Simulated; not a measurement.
# What DFT gives for CsSi

```
Si Cs
1.0
     0.00000    2.94746    2.94746
     2.94746    0.00000    2.94746
     2.94746    2.94746    0.00000
Si Cs
1 1
Direct
  0.00000 0.00000 0.00000
  0.50000 0.50000 0.50000
```

Method: PBE, no spin polarisation; PAW, plane waves to 420 eV, 8×8×8 Γ-centred mesh, cold occupations (width 0.0348 eV), atoms fixed.

- Formation energy: 2.13 eV an atom against the elements' usual phases (free molecules for gases, crystals otherwise, with no correction for O₂ or N₂), so at this geometry it isn't bound against them. Relaxing would lower it.
- At the Fermi level: It is a metal, with about 2.1 states/eV a cell as the mean within 0.25 eV of the Fermi level, mostly Si p (75 %).
- Stress: The pressure is 20.2 GPa (compression positive), so with the atoms held at these fractions the cell would first expand.
- Charges: Bader charges in e: Cs +0.36, Si -0.36. In the mean Cs gives up most and Si takes most.

Origin: a known structure type with other elements, at an estimated volume, so it need not be a known compound. Caveats: atoms or cell far from equilibrium.

Timing: the run behind this (2 atoms in its input) took 9.3 s of wall time on one thread (processor not recorded). The program was a development build.
